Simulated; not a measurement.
Antifluorite Li2O, relaxed with r2SCAN in a plane-wave code. Space group Fm-3m (No. 225), cubic; a = 4.573 Å in the conventional setting, 7.97 Å³ an atom. O has 8 Li at 1.98 Å; Li has 4 O at 1.98 Å.

The axes x, y and z are those of this cell:
```
O Li
1.0
     0.00000    2.28637    2.28637
     2.28637    0.00000    2.28637
     2.28637    2.28637    0.00000
O Li
1 2
Direct
  0.00000 0.00000 0.00000
  0.25000 0.25000 0.25000
  0.75000 0.75000 0.75000
```

Unstrained: The PBE gap is indirect, 5.050 eV (Γ to X), below the direct gap of 5.493 eV at Γ. With r2SCAN the valence top lies at Γ and the conduction bottom at X, 5.767 eV higher; the smallest vertical gap, at Γ, is 6.204 eV. HSE06 gives an indirect gap of 6.654 eV, from Γ to X; the least direct gap is 7.161 eV at Γ. Meshes: PBE 10×10×10, r2SCAN 10×10×10, HSE06 6×6×6. Strains are changes of length per length. After each strain the atoms were relaxed again with r2SCAN within the symmetry that the strain leaves, so tilts or polar shifts that break it weren't tested; points keep the names that they have in the unstrained zone. No spin polarisation and no zero-point or thermal motion.

Problem. Apply epitaxial +4.86 % in the xy plane, free normal strain -0.74 %. How far does the gap move, against the unstrained cell?

Solution. PBE: the gap goes from 5.050 to 4.699 eV (-0.351 eV); with r2SCAN the top three valence levels at Γ, degenerate before, become 1+2 from the top over 144 meV. r2SCAN: the gap goes from 5.767 to 5.399 eV (-0.368 eV). HSE06: the gap goes from 6.654 to 6.262 eV (-0.392 eV). The r2SCAN energy rises by 25.4 meV an atom.

Problem. Estimate what isotropic -4.31 % on every length does to the gap.

Solution. PBE: the gap goes from 5.050 to 5.301 eV (+0.251 eV). r2SCAN: the gap goes from 5.767 to 6.043 eV (+0.276 eV). HSE06: the gap goes from 6.654 to 6.958 eV (+0.304 eV). The r2SCAN energy rises by 41.2 meV an atom.

Problem. Apply uniaxial -2.78 % along x, other directions held. How far does the gap move, against the unstrained cell?

Solution. PBE: the gap goes from 5.050 to 4.990 eV (-0.060 eV); with r2SCAN the top three valence levels at Γ, degenerate before, become 1+2 from the top over 85 meV. r2SCAN: the gap goes from 5.767 to 5.711 eV (-0.056 eV). HSE06: the gap goes from 6.654 to 6.602 eV (-0.052 eV). The r2SCAN energy rises by 4.3 meV an atom.

The meshes of the hybrids are coarse, so their gaps aren't converged to the digits shown.

The splittings at Γ are without spin-orbit coupling, which regroups them where it is of like size or larger.

Wall times with 3 atoms in the input: PBE single point (4 runs), 0.54 to 1.1 s each; r2SCAN single point (4 runs), 0.96 to 2.1 s each; HSE06 single point (4 runs), 9.8 to 34 s each. They ran on 2 to 4 threads (processor not recorded). Each time covers all that its run computed. The program was a development build.
